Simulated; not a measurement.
## 33S NMR of the central transition in CdS under strain

Cell: a structure deposited in the COD, relaxed with PBE at fixed cell and then changed (z stretched by 2 %, ions relaxed).

```
Cd S
1.0
     4.15000    0.00000    0.00000
    -2.07500    3.59401    0.00000
     0.00000    0.00000    6.87174
Cd S
2 2
Direct
  0.33333 0.66667 0.00116
  0.66667 0.33333 0.50116
  0.33333 0.66667 0.37384
  0.66667 0.33333 0.87384
```

Atoms are numbered from 1 in the order listed; like atoms form one site, named after its first atom.

Computed with an electronic-structure code: DFT, PBE, plane waves and PAW, scalar-relativistic, 420 eV cutoff, Γ-centred 12×12×7 k-points, Fermi–Dirac smearing 0.02 eV.

33S has I = 3/2 and Q = -69.40 mb (Pyykkö 2018); at 16.4 T its Larmor frequency is ν₀ = 53.7 MHz. Only the quadrupole interaction is simulated: positions count from each site's isotropic chemical shift, and J coupling is left out, as are shift anisotropy and dipolar coupling, which fast spinning averages.

Simulated pattern of one S site (fast magic-angle spinning, Gaussian broadening 0.04 kHz):

offset (kHz), height and a bar:
```
   -1.128          0 
   -1.101          1 
   -1.075          3 #
   -1.048          5 #
   -1.022          5 #
   -0.995          5 #
   -0.969          5 #
   -0.942          5 ##
   -0.916          5 ##
   -0.889          5 ##
   -0.863          5 ##
   -0.836          6 ##
   -0.810          6 ##
   -0.783          6 ##
   -0.757          6 ##
   -0.730          7 ##
   -0.704         18 #####
   -0.678         64 ###################
   -0.651         74 ######################
   -0.625         54 ################
   -0.598         45 #############
   -0.572         40 ############
   -0.545         38 ###########
   -0.519         36 ###########
   -0.492         35 ###########
   -0.466         35 ##########
   -0.439         34 ##########
   -0.413         34 ##########
   -0.386         35 ###########
   -0.360         36 ###########
   -0.333         38 ###########
   -0.307         40 ############
   -0.280         43 #############
   -0.254         47 ##############
   -0.227         55 ################
   -0.201         71 #####################
   -0.174        100 ##############################
   -0.148         68 ####################
   -0.121         10 ###
   -0.095          0
```

Problem. Which |C_Q| and η does the pattern imply?

Solution. The pattern spans 0.927 kHz before broadening and its centre of gravity is at -0.433 kHz, which fixes P_Q; the places of the horns and steps fix η. That gives P_Q = 0.964 MHz, |C_Q| = 0.964 MHz and η = 0.00. The sign of C_Q can't be read from the pattern.

An axis of threefold or higher order runs through S, so V_zz lies along it and η is zero.

Without spin–orbit coupling (the program notes it for Cd) the gradients can shift by some per cent, and by up to a factor of two, as the program warns.

Time and hardware: the run behind this (4 atoms in its input) took 25 s on one thread of AMD EPYC 9R14 (Zen 4), with a peak memory of 0.58 GiB. Command: `dft run input.yaml --threads 1 --pin off --max-ram 3072MiB --backend cpu --events-out ev --progress --plain --runs-dir out`. The host was shared with other jobs. The program was a development build.
